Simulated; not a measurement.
Input

```yaml
crystal:
  lattice:
    - [-2.8976667275, 2.9046306107, 1.2009392214]
    - [2.9046306107, -2.8976667275, 1.2009392214]
    - [1.5611084651, 1.5611084651, -1.1881848566]
  atoms:
    - { symbol: Co, position: [0.0002997818, 0.9997002182, 0.0], spin: 1.968 }
    - { symbol: Co, position: [0.7497002182, 0.2502997818, 0.5], spin: 1.968 }
hamiltonian:
  xc: r2scan
  pseudopotentials:
    kind: paw
    paw:
      Co: "pseudopotentials/Co.paw"
basis:
  ecutwfc: 500
  fft_grid_basis: typed
kpoints:
  mp_grid: { grid: [17, 17, 16], shift: [0, 0, 0] }
magnetization:
  spin_polarized: true
scf:
  occupations: { method: fermi_dirac, width: 0.05 }
  lower_state_search: "off"
output:
  stress: true
```

Output

```
Engine: dft, x86_64-unknown-linux-gnu
Pseudopotentials: kind: paw
Pseudopotential: Co, paw, valence charge 17, recommended cutoff 500 eV (meta_gga) 
Functional definition: r2SCAN
  parameter k0 = 0.174
  parameter k1 = 0.065
  parameter a1 = 4.9479
  exchange = r2scan_x(k0 = k0, k1 = k1, a1 = a1)
  correlation = r2scan_c
Crystal: 2 atoms, lattice volume = 21.804 Å³
Basis set: ecut = 500 eV, 567 PW (Γ), exchange–correlation on 128×128×80 points (64 copies of the dense FFT grid, shifted against one another)
Bands: 23, of which v1, the nominal top of the filled ones, is band 17 counted from 1 (16 counted from 0)
Symmetry: 4 space group operations
Space group: C2/c (ITA 15), of the structure as read, at distance tolerance 2.8e-5 Å
Magnetic group: BNS 15.85 (UNI 92), of the structure as read, at distance tolerance 2.8e-5 Å
k-points: 1233 of 4624
Non-local potential: Co, projectors of the file, l = 0: 3, l = 1: 2, l = 2: 3, l = 3: 1
PAW form: soft (Blöchl's): semilocal exchange-correlation on the pseudo side does not see the compensation charge
PAW frozen core: Co, regenerated for the run's functional (the file was generated under x = pbe(κ = 0.804, μ = 0.2195149727645171), c = pbe(β = 0.06672455060314922))
PAW one-centre angular grid: Co, 590 points (default); XC on 160 Gauss nodes
Initial density: superposition of atomic densities (chi_scale 0.1, normalization cell)
Starting moments: Σ|m| = 3.936 μB on 2 of 2 sites
Initial wavefunctions: pseudopotential atomic-orbital guess
Functional: x = r2scan, c = r2scan; τ floored in thin density (d = 2e-4 eV/Å³)
iter 1 solved again at ethr=3.69e-4 eV; its pass at ethr=3.10e-3 eV (dr2=1.25e-1 eV) is discarded
SCF iter   1: F=-10262.674448 eV  HF=-10262.244554 eV  |F-HF|=4.30e-1  |Δ(HF+E_count)|=         —  Δρ=5.38e-2 (↑2.55e-2 ↓5.38e-2)  dr2=1.25e-1  dr2_τ=8.01e-2  dr2_m=2.96e-1  M=3.616 μB ∫|m|=3.698 μB  β_m=1.00  ethr=3.69e-4  ⟨swp⟩=1.0  Hψ=311560  notcnv=0
SCF iter   2: F=-10262.836319 eV  HF=-10262.599294 eV  |F-HF|=2.37e-1  |Δ(HF+E_count)|=   3.55e-1  Δρ=1.94e-2 (↑1.02e-2 ↓1.94e-2)  dr2=2.64e-2  dr2_τ=2.23e-3  dr2_m=3.08e-2  M=3.559 μB ∫|m|=3.885 μB  β_m=1.00  ethr=3.68e-4  ⟨swp⟩=3.0  Hψ=124896  notcnv=0  κ⁻¹=1.0e0(r=1)
SCF iter   3: F=-10262.870879 eV  HF=-10262.701917 eV  |F-HF|=1.69e-1  |Δ(HF+E_count)|=   1.03e-1  Δρ=1.08e-2 (↑6.28e-3 ↓1.08e-2)  dr2=1.15e-2  dr2_τ=3.22e-4  dr2_m=7.46e-3  M=3.569 μB ∫|m|=3.983 μB  β_m=1.00  ethr=7.77e-5  ⟨swp⟩=2.1  Hψ=118758  notcnv=0  defer=447  κ⁻¹=3.1e-2(r=2)
SCF iter   4: F=-10262.890544 eV  HF=-10262.787412 eV  |F-HF|=1.03e-1  |Δ(HF+E_count)|=   8.55e-2  Δρ=7.00e-3 (↑7.00e-3 ↓3.11e-3)  dr2=5.05e-3  dr2_τ=6.38e-5  dr2_m=2.90e-3  M=3.581 μB ∫|m|=4.040 μB  β_m=1.00  ethr=3.37e-5  ⟨swp⟩=2.1  Hψ=124736  notcnv=0  defer=648  κ⁻¹=1.5e-3(r=3)
Error: SIGTERM received: cancelled by the caller after 4 completed SCF iterations
```

The run was cut off at its time limit.

The r2SCAN equation of state behind this (2 atoms in its input) was stopped at its time limit after 2 min of wall time on 2 threads of Intel Xeon Platinum 8259CL (Skylake/Cascade Lake). Command: `dft run input.yaml --threads 2 --pin off --max-ram 6144MiB --backend cpu --events-out ev --progress --plain --runs-dir out`. The host was shared, so the time is rough. The program was a development build.
